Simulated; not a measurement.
Method: DFT PBE, scalar-relativistic, plane waves, PAW. All cells share a 420 eV cutoff and Γ-centred k meshes spaced at most about 0.3 Å⁻¹ (about 0.25 or finer for metals, 2π included). No spin polarisation in the final relaxations.

These are static total energies at zero pressure.

Two relaxed structures of CdHg3Se4:

A.

```cif
data_structure
_symmetry_space_group_name_H-M 'Amm2'
_symmetry_Int_Tables_number 38
_cell_length_a 4.4210
_cell_length_b 8.8329
_cell_length_c 12.4696
_cell_angle_alpha 90.000
_cell_angle_beta 90.000
_cell_angle_gamma 90.000
_cell_volume 486.94
loop_
_atom_site_label
_atom_site_type_symbol
_atom_site_symmetry_multiplicity
_atom_site_Wyckoff_symbol
_atom_site_fract_x
_atom_site_fract_y
_atom_site_fract_z
_atom_site_occupancy
Cd1 Cd 2 b 0.50000 0.50000 0.99939 1
Hg1 Hg 4 d 0.00000 0.74968 0.74997 1
Hg2 Hg 2 b 0.50000 0.50000 0.50042 1
Se1 Se 2 a 0.00000 0.50000 0.37524 1
Se2 Se 2 a 0.00000 0.50000 0.87646 1
Se3 Se 4 e 0.50000 0.25154 0.12427 1
```

B.

```cif
data_structure
_symmetry_space_group_name_H-M 'P-4m2'
_symmetry_Int_Tables_number 115
_cell_length_a 4.4199
_cell_length_b 4.4199
_cell_length_c 12.4648
_cell_angle_alpha 90.000
_cell_angle_beta 90.000
_cell_angle_gamma 90.000
_cell_volume 243.50
loop_
_atom_site_label
_atom_site_type_symbol
_atom_site_symmetry_multiplicity
_atom_site_Wyckoff_symbol
_atom_site_fract_x
_atom_site_fract_y
_atom_site_fract_z
_atom_site_occupancy
Cd1 Cd 1 a 0.00000 0.00000 0.00000 1
Hg1 Hg 2 f 0.50000 0.50000 0.75142 1
Hg2 Hg 1 d 0.00000 0.00000 0.50000 1
Se1 Se 2 g 0.50000 0.00000 0.87735 1
Se2 Se 2 g 0.00000 0.50000 0.62571 1
```

**Question.** Which placement of the atoms is lower in energy, and by how much?

**Answer.** They are level within the accuracy (under 1 meV/atom apart). The two share one framework of sites and differ in which element sits where. A has Cd and Hg ordered on zinc blende sites, space group Amm2 (No. 38), 30.4 Å³/atom and no gap on its mesh; B has Cd and Hg ordered on zinc blende sites, space group P-4m2 (No. 115), 30.4 Å³/atom and no gap. Counting Se atoms around Cd and Hg (those within 1.25 times the shortest such distance or 1.15 times the sum of covalent radii), A and B both have Cd 4, Hg 4. In A, Cd is surrounded by 4 Se at 2.69 Å; Hg on a site of symmetry m has 4 Se at 2.71 Å; around Se on a site of symmetry mm2 lie 4 Hg at 2.71 Å; 3 more sites not described. In B, around Cd lie 4 Se at 2.69 Å; Hg on a site of symmetry 2mm is surrounded by 4 Se at 2.71 Å; around Se on its first site lie 2 Cd at 2.69 Å and 2 Hg at 2.71 Å; 2 more sites not described. Both come from invented guesses.

Spin–orbit coupling, which can matter for Hg, is left out. With atoms moved at random, P-4m2 came back. Other cells relaxed within their symmetry can be saddle points.

Run times: of two of the runs behind this (PBE cell relaxation; inputs of 8 atoms), the shorter took 3.8 min of wall time and the longer 5.5 min, on one thread of Intel Xeon 6975P-C (Granite Rapids). Launch command: `dft run input.yaml --threads 1 --pin off --max-ram 2560MiB --backend cpu --events-out ev --progress --plain --runs-dir out`. The hosts were shared, so the times are rough. The program was a development build.
